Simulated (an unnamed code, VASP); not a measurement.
**CaF2 in VASP and in the unnamed code**

The input POSCAR:

```
CaF2
1.0
    0.0000000000      2.8485016806      2.8485016806
    2.8485016806      0.0000000000      2.8485016806
    2.8485016806      2.8485016806      0.0000000000
Ca F
1 2
Direct
    0.0000000000      0.0000000000      0.0000000000
    0.2500000000      0.2500000000      0.2500000000
    0.7500000000      0.7500000000      0.7500000000
```

The input INCAR.step1:

```
PREC = Accurate
ENCUT = 520
ISMEAR = 0
SIGMA = 0.01
LREAL = False
LASPH = True
NELM = 60
NBANDS = 19
GGA = PE
ALGO = Normal
EDIFF = 1E-4
LWAVE = True
LCHARG = False
```

File INCAR.step2:

```
PREC = Accurate
ENCUT = 520
EDIFF = 1E-6
ISMEAR = 0
SIGMA = 0.01
LREAL = False
LASPH = True
NELM = 60
ALGO = Normal
ISIF = 2
LWAVE = False
LCHARG = True
METAGGA = R2SCAN
LMIXTAU = True
LELF = True
LVHAR = True
NBANDS = 19
ISTART = 1
```

File KPOINTS:

```
regular mesh
0
Gamma
  8 8 8
```

Input for the unnamed code:

```yaml
crystal:
  lattice:
    - [0.0, 2.8485016806, 2.8485016806]
    - [2.8485016806, 0.0, 2.8485016806]
    - [2.8485016806, 2.8485016806, 0.0]
  atoms:
    - { symbol: Ca, position: [0.0, 0.0, 0.0] }
    - { symbol: F, position: [0.25, 0.25, 0.25] }
    - { symbol: F, position: [0.75, 0.75, 0.75] }
kpoints:
  mp_grid: { grid: [8, 8, 8] }
  band_path:
    path:
      - [0.0, 0.0, 0.0]
      - [0.5, 0.0, 0.5]
      - [0.625, 0.25, 0.625]
      - [0.375, 0.375, 0.75]
      - [0.5, 0.5, 0.5]
      - [0.5, 0.25, 0.75]
      - [0.0, 0.5, 0.5]
    npoints: 1
hamiltonian:
  xc: r2scan
scf:
  occupations: { method: fixed }
  n_extra_bands: 4
output:
  forces: true
  stress: true
  eigenvalues: true
```

Change from the starting cell: hydrostatic strain +4.7%.

Alike in both runs: task single point; functional r2SCAN; k mesh 8 × 8 × 8; no spin polarisation.

|  | VASP | unnamed code |
| --- | --- | --- |
| version | VASP 6.6.1 | unnamed code |
| potentials or method | VASP PAW PBE potentials, release 64 (Ca_sv, F) | plane waves, PAW |
| plane-wave cutoff (eV) | 520 | 500 |
| occupations | gaussian, width 0.01 eV | fixed |
| valence electrons in the cell | 24 | 24 |

VASP gave:

- gap on the k mesh at the Fermi level (eV): 7.24
- pressure (GPa): -8.9

Q: Which values does the unnamed code return?

A: gap on the k mesh at the Fermi level (eV): 7.24; pressure (GPa): -9.1.

Caveats: the PAW data sets were made with another functional, which shifts forces and pressure a little (VASP). A k mesh can miss the band edges.

Run times:

- unnamed code: 0.93 s of wall time on 4 threads (processor not recorded), started by `dft run input.yaml --threads 4 --pin off --max-ram 3686MiB --backend cpu --events-out ev --progress --plain --runs-dir out`.

Each run was timed once on a shared host, so it is rough. A run may also have computed things that aren't shown. The unnamed code was a development build. These times show the scale of the cost.
